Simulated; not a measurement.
Method: DFT PBE, scalar-relativistic, plane waves, PAW. Each cell gets a short relaxation within its symmetry: 420 eV, a coarse mesh through Γ, smearing of 0.2 eV, at most 16 steps to 0.08 eV/Å and 0.8 GPa. No spin polarisation. Energies are free energies per atom, good to about 0.1 eV/atom between metallic cells, end volumes are rough, and groups of ends are read at 0.1 Å.

Two trial cells of Cd3In3O2, not yet relaxed:

A.

Space group P4mm (No. 99). a = 4.496 Å, b = 4.496 Å, c = 9.247 Å, α = 90.00°, β = 90.00°, γ = 90.00°
```
atom  site  symmetry       x       y       z
  Cd    1a       4mm  0.0000  0.0000  0.3142
  Cd    1a       4mm  0.0000  0.0000  0.5197
  Cd    1a       4mm  0.0000  0.0000  0.8104
  In    2c      2mm. 0.5000  0.0000  0.8111
  In    1b       4mm  0.5000  0.5000  0.3414
   O    2c      2mm. 0.5000  0.0000  0.1079
```

B.

Space group Pmmm (No. 47). a = 4.488 Å, b = 4.526 Å, c = 8.866 Å, α = 90.00°, β = 90.00°, γ = 90.00°
| atom | site | symmetry | x | y | z |
| --- | --- | --- | --- | --- | --- |
| Cd | 1e | mmm | 0.0000 | 0.5000 | 0.0000 |
| Cd | 1d | mmm | 0.5000 | 0.0000 | 0.5000 |
| Cd | 1b | mmm | 0.5000 | 0.0000 | 0.0000 |
| In | 2t | mm2 | 0.5000 | 0.5000 | 0.2494 |
| In | 1g | mmm | 0.0000 | 0.5000 | 0.5000 |
| O | 2q | mm2 | 0.0000 | 0.0000 | 0.2466 |

Question: Compare their energies before and after the relaxation.

Answer: As given, B is lower by 1.72 eV/atom. Relaxed, A is lower by 0.24 eV/atom, so the order turns round. A goes from P4mm at 23.4 Å³/atom to P4mm at 26.6 Å³/atom and gains 2.17 eV/atom. B goes from Pmmm at 22.5 Å³/atom to Pmmm at 22.0 Å³/atom and gains 0.21 eV/atom. The closest pair in A goes from Cd–Cd at 1.90 Å to In–O at 2.16 Å. The closest pair in B goes from Cd–O at 3.13 Å to Cd–O at 2.45 Å. At the end: counting Cd or In atoms around O (for each partner element, those within 1.25 times its shortest distance or 1.15 times the sum of covalent radii, where it is the nearest in units of that sum or under 1.3), A has O 5 and B has O 4. The lowest end among all the guesses of this search lies 0.26 eV/atom under the better of the two.

Of two of the runs behind this (PBE cell relaxation; inputs of 8 atoms), the shorter needed 1.7 min of wall time and the longer 2.1 min, on one thread of Intel Xeon 6975P-C (Granite Rapids). Launch command: `dft run input.yaml --threads 1 --pin off --max-ram 2560MiB --backend cpu --events-out ev --progress --plain --runs-dir out`. The hosts were shared with other jobs. The program was a development build.
